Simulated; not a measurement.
Mg started on an Al site and Mg started on an Al site, 6.70 Å apart on the ideal sites in zincblende AlP, 64 atoms, charge 0

Theory: DFT, PBEsol, PAW, plane waves.

Command:

```sh
dft run in.yaml --threads 8 --pin off --max-ram 118750MiB --runs-dir r --events-out ev --progress --plain --backend cuda --devices 0, --max-vram 170GiB
```

The input less its lattice and atoms (starting moments on atoms near the defect: 2 μB in all):

```yaml
crystal:
  symmetry: { detect: false }
kpoints:
  mp_grid: { grid: [1, 1, 1], shift: [0.25, 0.25, 0.25] }
hamiltonian:
  xc: pbesol
magnetization:
  spin_polarized: true
scf:
  occupations: { method: fermi_dirac, width: 0.01 }
relax:
  f_tol: 0.03
  max_steps: 80
  escape_saddle: false
  adjacent_minimum: "off"
output:
  forces: true
  eigenvalues: true
  populations: true
```

Start:

```xyz
64
Lattice="10.9400 0.0000 0.0000 0.0000 10.9400 0.0000 0.0000 0.0000 10.9400" Properties=species:S:1:pos:R:3 pbc="T T T"
Al    0.0266    0.0092   10.9117
Al    0.0081   10.9029    5.4665
Al   10.9125    5.4403   10.9283
Al    0.0491    5.4767    5.4713
Al    5.4815   10.9323    0.0328
Al    5.5045   10.9197    5.4486
Al    5.4234    5.4968    0.0240
Al    2.7644    2.7137    5.5182
Al    2.7524    8.1904    0.0163
Al    2.7334    8.2041    5.4731
Al    8.2457    2.7403    0.0105
Al    8.2058    2.7245    5.4810
Al    8.2472    8.1922    0.0060
Al    8.1878    8.2005    5.4550
Al    2.7645    0.0294    2.7141
Al    2.7298   10.9271    8.2036
Al    2.7670    5.4490    2.7447
Al    2.7838    5.4907    8.1956
Al    8.2058    0.0148    2.7264
Al    8.2450   10.8949    8.2149
Al    8.2132    5.5036    2.7778
Al    8.2117    5.4939    8.2065
Al    0.0111    2.7666    2.7389
Al    0.0451    2.7345    8.1997
Al    0.0117    8.2201    2.7592
Al    0.0225    8.2290    8.2002
Al    5.4638    2.7369    2.7523
Al    5.4751    2.7355    8.2664
Al    5.4761    8.2331    2.7115
Al    5.4520    8.1923    8.1554
Mg    5.4250    5.4357    5.4794
Mg    2.7168    2.7247   10.9382
P     1.3791    1.3603    1.3502
P     1.3968    1.3634    6.8256
P     1.3844    6.8099    1.3533
P     1.3817    6.7925    6.8231
P     6.8697    1.3606    1.3706
P     6.8182    1.3680    6.8362
P     6.8675    6.8023    1.3621
P     6.8472    6.8274    6.8225
P     4.1071    4.0958    1.3880
P     4.0979    4.0927    6.8314
P     4.1283    9.5672    1.3670
P     4.1141    9.5892    6.8527
P     9.5552    4.1106    1.3645
P     9.5347    4.1027    6.8531
P     9.5552    9.5949    1.3326
P     9.5842    9.5710    6.8446
P     4.0947    1.3540    4.0825
P     4.1056    1.3858    9.5720
P     4.1453    6.8143    4.0679
P     4.0877    6.8540    9.5379
P     9.5487    1.3285    4.1243
P     9.5960    1.3565    9.5692
P     9.5748    6.8381    4.0723
P     9.5844    6.8421    9.5653
P     1.3815    4.1404    4.0836
P     1.3816    4.0960    9.5919
P     1.3863    9.5694    4.0586
P     1.3378    9.5655    9.5741
P     6.8495    4.1114    4.1137
P     6.8143    4.1033    9.5492
P     6.7908    9.5550    4.0964
P     6.8209    9.5556    9.5365
```

Steps:

| step | energy less the first (eV) | largest force component (eV/Å) |
| --- | --- | --- |
| start | 0.000 | 1.215 |
| 1 | -1.005 | 0.411 |
| 2 | -1.112 | 0.162 |
| 3 | -1.133 | 0.035 |
| 4 | -1.134 | 0.013 |

A structure on the way, about -1.01 eV from the start:

```
Al Mg P
1.0
    10.94000    0.00000    0.00000
     0.00000   10.94000    0.00000
     0.00000    0.00000   10.94000
Al Mg P
30 2 32
Direct
  0.99964 0.99924 0.99950
  0.00025 0.99891 0.49989
  0.99856 0.50052 0.99874
  0.00241 0.50006 0.49985
  0.50283 0.99883 0.99989
  0.50226 0.99910 0.49892
  0.50003 0.50051 0.00259
  0.25002 0.24730 0.50316
  0.25032 0.74862 0.00009
  0.25041 0.75020 0.49925
  0.75133 0.25027 0.00004
  0.75219 0.24941 0.50027
  0.75223 0.74969 0.00037
  0.74973 0.74963 0.50110
  0.25105 0.00096 0.25090
  0.25164 0.99842 0.74837
  0.25127 0.50006 0.25027
  0.25075 0.50110 0.75047
  0.75036 0.00156 0.24901
  0.75209 0.99801 0.75051
  0.75099 0.50174 0.25071
  0.75111 0.50160 0.74990
  0.00065 0.25079 0.25079
  0.00052 0.25093 0.74852
  0.00107 0.74995 0.25046
  0.00104 0.75139 0.75038
  0.50141 0.25169 0.25004
  0.50272 0.24753 0.75307
  0.50003 0.75256 0.24856
  0.50185 0.74977 0.74854
  0.49706 0.49740 0.50018
  0.24810 0.24866 0.99992
  0.12060 0.11931 0.12878
  0.12453 0.12344 0.62502
  0.12496 0.62431 0.12381
  0.12481 0.62480 0.62399
  0.62611 0.12467 0.12432
  0.62681 0.12367 0.62373
  0.62695 0.62590 0.12465
  0.62864 0.62711 0.62726
  0.37814 0.37791 0.12846
  0.37088 0.36923 0.62979
  0.37541 0.87580 0.12341
  0.37650 0.87387 0.62442
  0.87539 0.37466 0.12409
  0.87436 0.37585 0.62431
  0.87397 0.87459 0.12495
  0.87651 0.87522 0.62481
  0.37589 0.12506 0.37422
  0.37880 0.12004 0.87165
  0.37242 0.62929 0.36986
  0.37590 0.62520 0.87395
  0.87532 0.12309 0.37511
  0.87577 0.12478 0.87451
  0.87533 0.62554 0.37402
  0.87549 0.62604 0.87433
  0.12584 0.37537 0.37492
  0.12037 0.37786 0.87178
  0.12448 0.87435 0.37391
  0.12468 0.87521 0.87478
  0.63156 0.37097 0.37166
  0.62512 0.37505 0.87400
  0.62492 0.87450 0.37451
  0.62639 0.87387 0.87400
```

End:

```
Al Mg P
1.0
    10.94000    0.00000    0.00000
     0.00000   10.94000    0.00000
     0.00000    0.00000   10.94000
Al Mg P
30 2 32
Direct
  0.99950 0.99859 0.00069
  0.00020 0.99938 0.50106
  0.99912 0.50217 0.99875
  0.00102 0.49943 0.49968
  0.50307 0.99831 0.99873
  0.50032 0.00008 0.49966
  0.50104 0.50022 0.00230
  0.24871 0.24771 0.50054
  0.25067 0.74950 0.99951
  0.25068 0.75104 0.49986
  0.75034 0.24984 0.99951
  0.75188 0.24986 0.49992
  0.75058 0.74966 0.00043
  0.75077 0.74990 0.50192
  0.25101 0.99948 0.25137
  0.25176 0.99832 0.74828
  0.25124 0.50099 0.24882
  0.24974 0.50105 0.75075
  0.75018 0.00007 0.24974
  0.75119 0.99963 0.75020
  0.75191 0.49990 0.24929
  0.75057 0.50177 0.75024
  0.00034 0.25019 0.25143
  0.99918 0.25081 0.74829
  0.00091 0.74929 0.24972
  0.00054 0.75026 0.75017
  0.50189 0.25035 0.24879
  0.50193 0.24879 0.75080
  0.50077 0.75105 0.24922
  0.50264 0.74971 0.75023
  0.49936 0.49851 0.49841
  0.25116 0.25047 0.00037
  0.11886 0.11805 0.13095
  0.12406 0.12317 0.62536
  0.12461 0.62477 0.12350
  0.12520 0.62602 0.62400
  0.62568 0.12371 0.12351
  0.62691 0.12428 0.62402
  0.62682 0.62592 0.12517
  0.62941 0.62857 0.62858
  0.38093 0.38005 0.13037
  0.36803 0.36712 0.63155
  0.37521 0.87605 0.12353
  0.37665 0.87340 0.62397
  0.87688 0.37429 0.12357
  0.87431 0.37578 0.62401
  0.87440 0.87357 0.12536
  0.87616 0.87527 0.62486
  0.37612 0.12533 0.37468
  0.38065 0.11709 0.86969
  0.36842 0.63255 0.36843
  0.37650 0.62491 0.87513
  0.87581 0.12333 0.37530
  0.87576 0.12483 0.87481
  0.87574 0.62509 0.37521
  0.87504 0.62635 0.87490
  0.12632 0.37520 0.37480
  0.11787 0.37984 0.86963
  0.12412 0.87500 0.37526
  0.12573 0.87490 0.87471
  0.63341 0.36753 0.36845
  0.62572 0.37566 0.87512
  0.62595 0.87483 0.37520
  0.62726 0.87416 0.87493
```

The calculation finished and met its thresholds.

Time: 4 s of wall time on one NVIDIA GB200 with 8 processor threads, on a host shared with other runs; peak host memory 1.8 GiB.

Task: How much energy did the relaxation gain, and which atom moved most?

Result: 1.13 eV in 4 steps, from a start with small random displacements; atom 51 (P) moved 0.16 Å, the median atom 0.04 Å (drift of the whole cell removed).

The moment started at 2 μB and ended at 2.0 μB; no other spin state is shown. The one k point has no symmetry partners, which can distort the end along one axis.
